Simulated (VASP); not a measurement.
# CsH in VASP: one cell, several levels of theory, part 2 of 2

The system is CsH, a lower-symmetry cell derived from the zincblende prototype, a generated structure that needn't be the ground state.

VASP 6.6.1, plane waves, PAW.

## 3. r2SCAN

Contents of INCAR:

```
ENCUT = 520.000000
SIGMA = 0.010000
EDIFF = 1.00e-07
ALGO = Normal
METAGGA = R2SCAN
PREC = Accurate
IBRION = -1
ISIF = 2
ISMEAR = 0
NBANDS = 12
NELM = 120
NSW = 0
LASPH = .TRUE.
LCHARG = .TRUE.
LELF = .TRUE.
LWAVE = .FALSE.
LREAL = .FALSE.
```

Contents of KPOINTS:

```
KPOINTS created by Atomic Simulation Environment
0
Gamma
6 6 6
0 0 0
```

Contents of KPOINTS_OPT:

```
special points
6
Reciprocal
0.0000000000 0.0000000000 0.0000000000 1
-0.5000000000 -0.5000000000 0.0000000000 1
-0.3750000000 -0.3750000000 0.2500000000 1
-0.3750000000 0.0000000000 0.3750000000 1
0.0000000000 0.0000000000 0.5000000000 1
-0.5000000000 -0.2500000000 0.2500000000 1
```

Contents of POSCAR:

```
Cs H
 1.0000000000000000
    -0.0533596659000000    3.4418149541999998    3.4418149541999998
     3.4418149541999998   -0.0533596659000000    3.4418149541999998
     3.4418149541999998    3.4418149541999998   -0.0533596659000000
 Cs  H
   1   1
Cartesian
 -0.0103699517985248 -0.0103699517985248 -0.0103699517985248
  1.7179375124235250  1.7179375124235250  1.7179375124235248
```

Run with:

```console
$ mpirun -np 1 vasp_std
```

Printed to the terminal (iteration lines stand in OSZICAR):

```text
POSCAR found type information on POSCAR CsH
 POSCAR found :  2 types and       2 ions
 -----------------------------------------------------------------------------
|                                                                             |
|                                                                             |
|     You enforced a specific xc type in the INCAR file but a different       |
|     I HOPE YOU KNOW WHAT YOU ARE DOING!                                     |
|                                                                             |
 -----------------------------------------------------------------------------

 LDA part: xc-table for (None), standard interpolation
 POSCAR, INCAR and KPOINTS ok, starting setup
 FFT: planning ... GRIDC
 FFT: planning ... GRID_SOFT
 FFT: planning ... GRID
 WAVECAR not read
 entering main loop
 Start KPOINTS_OPT (optional k-point list driver)
k-point batch [1-6\6]
```

OSZICAR:

```text
N       E                     dE             d eps       ncg     rms          rms(c)
DAV:   1     0.223690912035E+02    0.22369E+02   -0.38936E+03   768   0.673E+02
DAV:   2    -0.273457071868E+02   -0.49715E+02   -0.47225E+02   992   0.108E+02
DAV:   3    -0.318482895328E+02   -0.45026E+01   -0.44970E+01   976   0.383E+01
DAV:   4    -0.318960128788E+02   -0.47723E-01   -0.47720E-01   884   0.448E+00
DAV:   5    -0.318962749243E+02   -0.26205E-03   -0.26204E-03  1000   0.328E-01    0.382E+00
DAV:   6    -0.289620150788E+02    0.29343E+01   -0.48631E-01   812   0.433E+00    0.206E+00
DAV:   7    -0.287807909114E+02    0.18122E+00   -0.15159E+00   880   0.451E+00    0.117E+00
DAV:   8    -0.288080520534E+02   -0.27261E-01   -0.22119E-01   856   0.198E+00    0.416E-01
DAV:   9    -0.288159869886E+02   -0.79349E-02   -0.31221E-02   788   0.132E+00    0.412E-01
DAV:  10    -0.288086779186E+02    0.73091E-02   -0.98424E-03   868   0.418E-01    0.423E-02
DAV:  11    -0.288088654395E+02   -0.18752E-03   -0.13987E-03   884   0.186E-01    0.368E-02
DAV:  12    -0.288088601600E+02    0.52795E-05   -0.64001E-05   948   0.456E-02    0.127E-02
DAV:  13    -0.288088595673E+02    0.59272E-06   -0.12578E-05   904   0.183E-02    0.124E-03
DAV:  14    -0.288088597277E+02   -0.16040E-06   -0.92484E-07   864   0.765E-03    0.677E-04
DAV:  15    -0.288088597376E+02   -0.99249E-08   -0.67543E-08   900   0.135E-03
   1 F= -.28808860E+02 E0= -.28808860E+02  d E =-.867191E-12
       N       E                     dE             ncg
DAV:   1     0.376210328691E+03   -0.16976E+04      144
DAV:   2     0.861116515961E+02   -0.29010E+03      168
DAV:   3     0.575896717345E+02   -0.28522E+02      188
DAV:   4     0.572672476576E+02   -0.32242E+00      156
DAV:   5     0.572656038319E+02   -0.16438E-02      212
DAV:   6     0.572655960863E+02   -0.77456E-05      172
DAV:   7     0.572655960378E+02   -0.48490E-07      200
```

OUTCAR, selected sections:

```text
k-points           NKPTS =     32   k-points in BZ     NKDIM =     32   number of bands    NBANDS=     12

   NELECT =      10.0000    total number of electrons

   dimension x,y,z NGX =    36 NGY =   36 NGZ =   36
   dimension x,y,z NGXF=    72 NGYF=   72 NGZF=   72

  energy-cutoff  :      520.00
  volume of cell :       83.44
      direct lattice vectors                 reciprocal lattice vectors
    -0.053359666  3.441814954  3.441814954    -0.141936795  0.144171943  0.144171943
     3.441814954 -0.053359666  3.441814954     0.144171943 -0.141936795  0.144171943
     3.441814954  3.441814954 -0.053359666     0.144171943  0.144171943 -0.141936795

 k-points in reciprocal lattice and weights: KPOINTS created by Atomic Simulation Env
   0.00000000  0.00000000  0.00000000       0.005
   0.16666667  0.00000000  0.00000000       0.028
   0.33333333  0.00000000  0.00000000       0.028
   0.50000000  0.00000000  0.00000000       0.014
   0.16666667  0.16666667  0.00000000       0.028
   0.33333333  0.16666667  0.00000000       0.056
   0.50000000  0.16666667 -0.00000000       0.056
  -0.33333333  0.16666667  0.00000000       0.056
[... 24 more k-points ...]

 E-fermi :  -1.1050

 k-point     1 :       0.0000    0.0000    0.0000
  band No.  band energies     occupation
      1     -22.8764      2.00000
      2      -9.1655      2.00000
      3      -9.1655      2.00000
      4      -9.1610      2.00000
      5      -2.1800      2.00000
      6       3.3726      0.00000
      7       4.3869      0.00000
      8       4.3869      0.00000
      9       4.5646      0.00000
     10       6.1277      0.00000
     11       6.1277      0.00000
     12       9.3355      0.00000

 k-point     2 :       0.1667    0.0000    0.0000
  band No.  band energies     occupation
      1     -22.8691      2.00000
      2      -9.2792      2.00000
      3      -9.1769      2.00000
      4      -9.1748      2.00000
      5      -1.9469      2.00000
      6       2.7314      0.00000
      7       4.5303      0.00000
      8       4.6968      0.00000
      9       5.3827      0.00000
     10       5.8709      0.00000
     11       5.9119      0.00000
     12       8.4181      0.00000

 k-point     3 :       0.3333    0.0000    0.0000
  band No.  band energies     occupation
      1     -22.8543      2.00000
      2      -9.4916      2.00000
      3      -9.2009      2.00000
      4      -9.1995      2.00000
      5      -1.5589      2.00000
      6       2.5556      0.00000
      7       4.4440      0.00000
      8       4.5937      0.00000
      9       5.7544      0.00000
     10       6.3104      0.00000
     11       6.4144      0.00000
     12       8.6629      0.00000

 k-point     4 :       0.5000    0.0000    0.0000
  band No.  band energies     occupation
      1     -22.8469      2.00000
      2      -9.5911      2.00000
      3      -9.2138      2.00000
      4      -9.2106      2.00000
      5      -1.4188      2.00000
      6       2.7878      0.00000
      7       4.2935      0.00000
      8       4.4387      0.00000
      9       5.5750      0.00000
     10       7.1261      0.00000
     11       7.2400      0.00000
     12       7.9743      0.00000

 k-point     5 :       0.1667    0.1667    0.0000
  band No.  band energies     occupation
      1     -22.8663      2.00000
      2      -9.2812      2.00000
      3      -9.2017      2.00000
      4      -9.1967      2.00000
      5      -1.8672      2.00000
      6       2.5629      0.00000
      7       4.7023      0.00000
      8       4.7981      0.00000
      9       4.9553      0.00000
     10       5.9056      0.00000
     11       6.3516      0.00000
     12       9.1959      0.00000

 k-point     6 :       0.3333    0.1667    0.0000
  band No.  band energies     occupation
      1     -22.8539      2.00000
      2      -9.4392      2.00000
      3      -9.2338      2.00000
      4      -9.2259      2.00000
      5      -1.5306      2.00000
      6       2.3665      0.00000
      7       4.0778      0.00000
      8       4.9546      0.00000
      9       5.5207      0.00000
     10       6.7162      0.00000
     11       6.8095      0.00000
     12       8.9003      0.00000

 k-point     7 :       0.5000    0.1667   -0.0000
  band No.  band energies     occupation
      1     -22.8442      2.00000
      2      -9.5524      2.00000
      3      -9.2788      2.00000
      4      -9.2340      2.00000
      5      -1.3249      2.00000
      6       2.7258      0.00000
      7       3.6197      0.00000
      8       4.7643      0.00000
      9       6.4468      0.00000
     10       6.9646      0.00000
     11       7.2477      0.00000
     12       7.8438      0.00000

 k-point     8 :      -0.3333    0.1667    0.0000
  band No.  band energies     occupation
      1     -22.8470      2.00000
      2      -9.5145      2.00000
      3      -9.2944      2.00000
      4      -9.2131      2.00000
      5      -1.3699      2.00000
      6       2.7180      0.00000
      7       3.6637      0.00000
      8       4.7779      0.00000
      9       6.1413      0.00000
     10       6.7479      0.00000
     11       7.3606      0.00000
     12       7.8798      0.00000

 k-point     9 :      -0.1667    0.1667    0.0000
  band No.  band energies     occupation
      1     -22.8594      2.00000
      2      -9.3783      2.00000
      3      -9.2455      2.00000
      4      -9.1838      2.00000
      5      -1.6613      2.00000
      6       2.4951      0.00000
      7       4.2331      0.00000
      8       5.0063      0.00000
      9       5.2801      0.00000
     10       6.1617      0.00000
     11       6.7122      0.00000
     12       8.7528      0.00000

 k-point    10 :       0.3333    0.3333    0.0000
  band No.  band energies     occupation
      1     -22.8461      2.00000
      2      -9.4910      2.00000
      3      -9.2726      2.00000
      4      -9.2634      2.00000
      5      -1.3542      2.00000
      6       2.1017      0.00000
      7       3.7373      0.00000
      8       5.6539      0.00000
      9       5.7444      0.00000
     10       6.9012      0.00000
     11       7.8742      0.00000
     12       9.4173      0.00000

 k-point    11 :       0.5000    0.3333    0.0000
  band No.  band energies     occupation
      1     -22.8387      2.00000
      2      -9.5412      2.00000
      3      -9.3350      2.00000
      4      -9.2757      2.00000
      5      -1.2058      2.00000
      6       2.2520      0.00000
      7       3.5007      0.00000
      8       5.7800      0.00000
      9       6.2340      0.00000
     10       7.3357      0.00000
     11       7.8129      0.00000
     12       8.6371      0.00000

 k-point    12 :      -0.3333    0.3333    0.0000
  band No.  band energies     occupation
      1     -22.8392      2.00000
      2      -9.4830      2.00000
      3      -9.4195      2.00000
      4      -9.2508      2.00000
      5      -1.1947      2.00000
      6       2.7815      0.00000
      7       3.2475      0.00000
      8       5.3394      0.00000
      9       6.0382      0.00000
     10       6.5078      0.00000
     11       8.1711      0.00000
     12       8.9575      0.00000

 k-point    13 :       0.5000    0.5000    0.0000
  band No.  band energies     occupation
      1     -22.8360      2.00000
      2      -9.5856      2.00000
      3      -9.3075      2.00000
      4      -9.2963      2.00000
      5      -1.1808      2.00000
      6       1.9841      0.00000
      7       3.5598      0.00000
      8       6.9881      0.00000
      9       7.1216      0.00000
     10       7.2506      0.00000
     11       7.5521      0.00000
     12       7.5722      0.00000

 k-point    14 :       0.1667    0.1667    0.1667
  band No.  band energies     occupation
      1     -22.8681      2.00000
      2      -9.2809      2.00000
      3      -9.1801      2.00000
      4      -9.1801      2.00000
      5      -1.9423      2.00000
      6       2.7521      0.00000
      7       4.5661      0.00000
      8       4.5661      0.00000
      9       5.5049      0.00000
     10       5.8251      0.00000
     11       5.8251      0.00000
     12       8.4598      0.00000

 k-point    15 :       0.3333    0.1667    0.1667
  band No.  band energies     occupation
      1     -22.8580      2.00000
      2      -9.3936      2.00000
      3      -9.2419      2.00000
      4      -9.1864      2.00000
      5      -1.6573      2.00000
      6       2.4953      0.00000
      7       4.2892      0.00000
      8       4.9123      0.00000
      9       5.1885      0.00000
     10       6.1833      0.00000
     11       6.7455      0.00000
     12       8.7671      0.00000

[... the tables of k-points 16 to 32 left out ...]

  Total        0.0869057      0.0869057      0.0869057      0.0174922      0.0174922      0.0174922
  in kB        1.6687193      1.6687193      1.6687193      0.3358760      0.3358760      0.3358760
  external PRESSURE =       1.6687193 kB  Pullay stress =       0.0000000 kB

 POSITION                                       TOTAL-FORCE (eV/Angst)
 -----------------------------------------------------------------------------------
      6.81990      6.81990      6.81990        -0.003121     -0.003121     -0.003121
      1.71794      1.71794      1.71794         0.003121      0.003121      0.003121
 -----------------------------------------------------------------------------------
    total drift:                               -0.000032     -0.000032     -0.000032

  FREE ENERGIE OF THE ION-ELECTRON SYSTEM (eV)
  ---------------------------------------------------
  free  energy   TOTEN  =       -28.8088597376 eV

  energy  without entropy=      -28.8088597376  energy(sigma->0) =      -28.80885974
```

Hardware: 1 MPI rank of Intel Xeon Platinum 8488C, shared host.

The levels at the points of KPOINTS_OPT are read from vasprun.xml.

Levels at the named points, in eV from the top of band v (v: the last filled band by count, c: the next):

```csv
point,v−1,v,c,c+1
Γ,-8.02,-1.04,4.51,5.53
X,-8.16,-0.04,3.12,4.70
U,-8.14,-0.03,3.63,4.58
K,-8.13,-0.03,3.62,4.56
L,-8.07,-0.28,3.93,5.43
W,-8.17,0.00,3.78,4.62
```

Gap with r2SCAN: 3.12 eV, valence top at W, conduction bottom at X. Least direct gap: 3.16 eV. The pressure is 0.17 GPa; the forces vanish within 0.01 eV/Å.

The maps below are laid out on this run's own conventional cell (a, b, c = 4.943, 4.943, 11.830 Å).

Density in a lattice plane of the grid's cell (edges 4.94 and 11.83 Å, at 0.333 of the third edge), which holds Cs and H.

Ten even steps from ' ' (-0.26 e/Å³) to '@' (1.15 e/Å³):
```
::::::::::..........
::::::::............
....................
....................
..::::::............
::::::::::::::::::::
::::::::::::::--::::
::::::::::::**%%--::
........::::==++--::
..........::::::::::
........::::::--::::
::......::++%%@@**--
::....::--@@==  @@==
::::::::--%%##++@@==
::::::::::--**##==::
..........::::::::::
....................
..::::..............
::::::::............
::::::::::........::
```
Columns run along the first of these edges and rows up along the second, over one cell in 10 and 20 even steps from the bottom left corner. Atoms in the plane (fractional): Cs at (0.67, 0.33), H at (0.67, 0.58).

ELF in the same plane.

Values, 12 rows by 6 columns:
```
0.05 0.08 0.04 0.01 0.00 0.01
0.04 0.06 0.04 0.01 0.00 0.01
0.08 0.35 0.10 0.01 0.15 0.01
0.21 0.74 0.24 0.44 0.99 0.44
0.04 0.25 0.05 0.99 1.00 0.98
0.03 0.00 0.04 0.35 0.53 0.34
0.09 0.00 0.10 0.76 0.86 0.75
0.22 0.08 0.24 0.90 0.25 0.90
0.04 0.70 0.04 0.79 0.92 0.78
0.04 0.16 0.04 0.02 0.19 0.03
0.10 0.21 0.09 0.00 0.00 0.01
0.24 0.42 0.23 0.02 0.00 0.02
```
Columns run along the first of these edges and rows up along the second, over one cell in 6 and 12 even steps from the bottom left corner. Atoms in the plane (fractional): Cs at (0.67, 0.33), H at (0.67, 0.58).

Both are smooth fields of the valence electrons: close to the nuclei they are not physical.

Maxima of ELF outside the ion cores: 1.00 at H.

## 4. Results

What follows sums up all 2 parts.

```
 level  gap (eV)  pressure (GPa)  unnamed: gap (eV)  unnamed: pressure (GPa)
   PBE      2.85            0.18              2.86                    0.18
r2SCAN      3.12            0.17              3.13                    0.17
```

What this shows: The gap runs from 2.85 eV (PBE) to 3.12 eV (r2SCAN). Spin-orbit coupling is left out, though the cell holds Cs (Z = 55). The two programs agree on the gap within 0.01 eV, far less than the spread between functionals. Each program uses its own PAW datasets and cutoff.

Wall-clock times with 2 atoms in the input: PBE single point, 32 s; r2SCAN single point, 92 s. They ran on one MPI rank of Intel Xeon Platinum 8488C. Each time covers all that its run computed. The machines were shared, so the times are rough.
